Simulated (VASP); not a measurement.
**Shielding tensors and field gradients of SrCl2**

Aim: NMR shielding tensors and field gradients of SrCl2. The cell is of the fluorite type, one of the forms listed for this formula, which need not be the common one. The start is a cell from a database of measured crystal structures.

Calculated with VASP 6.6.1; PBE; plane waves and PAW (Sr_sv, Cl), in the first sound run; inputs show where later runs differ.

## 1. The structure

It takes space group Fm-3m (No. 225, cubic). Conventional cell: a = 6.977 Å, b = 6.977 Å, c = 6.977 Å, α = 90.00°, β = 90.00°, γ = 90.00°. Nearest to Sr lie 8 Cl at 3.02 Å. Nearest to Cl lie 4 Sr at 3.02 Å. Farther neighbours and most contacts between anions are not listed.

As a file:

```xyz
3
Lattice="0.0000 3.4884 3.4884 3.4884 0.0000 3.4884 3.4884 3.4884 0.0000" Properties=species:S:1:pos:R:3 pbc="T T T"
Sr    0.0000    0.0000    0.0000
Cl    5.2325    5.2325    5.2325
Cl    1.7442    1.7442    1.7442
```

## 2. Ground state

A ground-state run shows first whether the cell has a gap, which the next steps need; its size sets how fine their mesh has to be.

Input file INCAR:

```
SYSTEM = SrCl2
PREC = Accurate
ENCUT = 400
EDIFF = 1E-07
NELM = 100
ISMEAR = 0
SIGMA = 0.01
LREAL = .FALSE.
ALGO = Normal
GGA = PE
NBANDS = 18
LORBIT = 11
LWAVE = .FALSE.
LCHARG = .FALSE.
KPAR = 4
```

Input file POSCAR:

```
SrCl2
1.0
    0.0000000000      3.4883500000      3.4883500000
    3.4883500000      0.0000000000      3.4883500000
    3.4883500000      3.4883500000      0.0000000000
Sr Cl
1 2
Direct
    0.0000000000      0.0000000000      0.0000000000
    0.7500000000      0.7500000000      0.7500000000
    0.2500000000      0.2500000000      0.2500000000
```

Input file KPOINTS:

```
Automatic mesh
0
Gamma
5 5 5
0 0 0
```

PAW data sets: Sr_sv and Cl (PBE family, release 64).

The run is started by

```sh
$ mpirun -np 4 vasp_std
```

Output:

```text
[banner, memory and clock lines left out]
running    4 mpi-ranks, on    1 nodes
 distrk:  each k-point on    1 cores,    4 groups
 distr:  one band on    1 cores,    1 groups

 POSCAR found type information on POSCAR SrCl
 POSCAR found :  2 types and       3 ions
 LDA part: xc-table for (Slater+PW92), standard interpolation
 POSCAR, INCAR and KPOINTS ok, starting setup
 FFT: planning ... GRIDC
 FFT: planning ... GRID_SOFT
 FFT: planning ... GRID
 WAVECAR not read
 entering main loop
       N       E                     dE             d eps       ncg     rms          rms(c)
DAV:   1     0.128546356864E+03    0.12855E+03   -0.10109E+04   360   0.965E+02
DAV:   2    -0.529251875721E+01   -0.13384E+03   -0.13128E+03   496   0.215E+02
DAV:   3    -0.127947506634E+02   -0.75022E+01   -0.74866E+01   436   0.523E+01
DAV:   4    -0.130550501181E+02   -0.26030E+00   -0.26008E+00   616   0.869E+00
DAV:   5    -0.130582197928E+02   -0.31697E-02   -0.31695E-02   478   0.861E-01    0.130E+01
DAV:   6    -0.127625356282E+02    0.29568E+00   -0.65362E-01   398   0.451E+00    0.836E+00
DAV:   7    -0.127715050502E+02   -0.89694E-02   -0.38627E-01   494   0.371E+00    0.208E+00
DAV:   8    -0.127771802010E+02   -0.56752E-02   -0.58946E-02   430   0.132E+00    0.375E-01
DAV:   9    -0.127783905008E+02   -0.12103E-02   -0.21190E-03   518   0.277E-01    0.136E-01
DAV:  10    -0.127797008026E+02   -0.13103E-02   -0.98695E-04   392   0.181E-01    0.353E-02
DAV:  11    -0.127798056076E+02   -0.10481E-03   -0.85422E-05   502   0.502E-02    0.417E-02
DAV:  12    -0.127798227919E+02   -0.17184E-04   -0.17498E-05   390   0.215E-02    0.396E-03
DAV:  13    -0.127798253634E+02   -0.25715E-05   -0.33397E-06   486   0.965E-03    0.423E-03
DAV:  14    -0.127798252848E+02    0.78638E-07   -0.47932E-07   368   0.419E-03
   1 F= -.12779825E+02 E0= -.12779825E+02  d E =-.279343E-30
```

It took 5 s on 4 MPI ranks of AMD EPYC 9R14 (Zen 4), shared host; peak memory 0.6 GiB; 16 s of CPU time.

The logs omit lines about the potential files and the build; timing stands in the text.

Parts of OUTCAR (step 2):

```text
ion  position               nearest neighbor table
   1  0.000  0.000  0.000-   2 3.02   2 3.02   2 3.02   2 3.02   3 3.02   3 3.02   3 3.02   3 3.02

  LATTYP: Found a face centered cubic cell.
 ALAT       =     6.9767000000

 Subroutine GETGRP returns: Found 48 space group operations
 (whereof 48 operations were pure point group operations)

The static configuration has the point symmetry O_h .

 Found     10 irreducible k-points:

   k-points           NKPTS =     10   k-points in BZ     NKDIM =     10   number of bands    NBANDS=     18

   dimension x,y,z NGX =    32 NGY =   32 NGZ =   32
   dimension x,y,z NGXF=    64 NGYF=   64 NGZF=   64

   ENCUT  =  400.0 eV  29.40 Ry    5.42 a.u.   8.04  8.04  8.04*2*pi/ulx,y,z

   NELECT =      24.0000    total number of electrons

 k-points in reciprocal lattice and weights: Automatic mesh
   0.00000000  0.00000000  0.00000000       0.008
   0.20000000  0.00000000  0.00000000       0.064
   0.40000000  0.00000000  0.00000000       0.064
   0.20000000  0.20000000  0.00000000       0.048
   0.40000000  0.20000000  0.00000000       0.192
  -0.40000000  0.20000000  0.00000000       0.192
  -0.20000000  0.20000000  0.00000000       0.096
   0.40000000  0.40000000  0.00000000       0.048
  -0.40000000  0.40000000  0.00000000       0.096
  -0.40000000  0.40000000  0.20000000       0.192

 average (electrostatic) potential at core
       1 -38.7494       2 -93.1263       3 -93.1263

 E-fermi :   0.1628

 k-point     1 :       0.0000    0.0000    0.0000
  band No.  band energies     occupation
    ...
      8      -1.9723      2.00000
      9      -1.9723      2.00000
     10      -0.1834      2.00000
     11      -0.1834      2.00000
     12      -0.1834      2.00000
     13       5.4886      0.00000
     14       6.2495      0.00000
     15       6.2495      0.00000
     16       9.1879      0.00000
     17       9.1879      0.00000
    ...

 k-point     2 :       0.2000    0.0000    0.0000
  band No.  band energies     occupation
    ...
      8      -1.8290      2.00000
      9      -1.7170      2.00000
     10      -0.6026      2.00000
     11      -0.3908      2.00000
     12      -0.3908      2.00000
     13       6.2906      0.00000
     14       6.5287      0.00000
     15       6.5287      0.00000
     16       8.0358      0.00000
     17       8.8452      0.00000
    ...

 k-point     3 :       0.4000    0.0000    0.0000
  band No.  band energies     occupation
    ...
      8      -1.5034      2.00000
      9      -1.3513      2.00000
     10      -1.1350      2.00000
     11      -0.7923      2.00000
     12      -0.7923      2.00000
     13       6.8372      0.00000
     14       6.8372      0.00000
     15       7.2472      0.00000
     16       8.4271      0.00000
     17       8.7499      0.00000
    ...

  Total        0.5596623      0.5596623      0.5596623     -0.0000000      0.0000000      0.0000000
  in kB       10.5620085     10.5620085     10.5620085     -0.0000000      0.0000000      0.0000000
  external PRESSURE =      10.5620085 kB  Pullay stress =       0.0000000 kB

  energy-cutoff  :      400.00
  volume of cell :       84.90
      direct lattice vectors                 reciprocal lattice vectors
     0.000000000  3.488350000  3.488350000    -0.143334241  0.143334241  0.143334241
     3.488350000  0.000000000  3.488350000     0.143334241 -0.143334241  0.143334241
     3.488350000  3.488350000  0.000000000     0.143334241  0.143334241 -0.143334241

 POSITION                                       TOTAL-FORCE (eV/Angst)
 -----------------------------------------------------------------------------------
      0.00000      0.00000      0.00000         0.000000     -0.000000      0.000000
      5.23252      5.23252      5.23252        -0.000000      0.000000     -0.000000
      1.74418      1.74418      1.74418        -0.000000      0.000000     -0.000000
 -----------------------------------------------------------------------------------
    total drift:                                0.000000     -0.000000      0.000000

  FREE ENERGIE OF THE ION-ELECTRON SYSTEM (eV)
  ---------------------------------------------------
  free  energy   TOTEN  =       -12.7798252848 eV

  energy  without entropy=      -12.7798252848  energy(sigma->0) =      -12.77982528

 total charge
# of ion       s       p       d       tot
------------------------------------------
    1        1.997   5.768   0.153   7.917
    2        1.592   3.583   0.000   5.175
    3        1.592   3.583   0.000   5.175
--------------------------------------------------
tot          5.181  12.933   0.153  18.267

[... 3 further parts left out ...]
```

The gap is read on the k-mesh alone, so it is an upper bound where the band edges lie off the mesh.

This step gave:

* free energy (TOTEN): -12.78 eV
* Fermi energy: 0.1628 eV
* pressure: 1.056 GPa
* gap on the k-mesh: 5.405 eV
* least direct gap on the k-mesh: 5.672 eV

The cell has a gap of 5.41 eV on this mesh. Spin-orbit coupling is left out, which can shift or reorder these edges.

(Continued in part 2 of 4.)

[Lines on the potential files, build, host, timing and source positions are cut from VASP's logs without a mark.]

[Logs are printed without paths, hosts, clocks, repeated set-up lines and the standing remarks that a program may print on its own settings, such as how far it seeks lower states.]

[Hosts, paths, dates, database ids (printed as entryN), source tags and the programs' standing remarks are cut or masked in the printed files.]
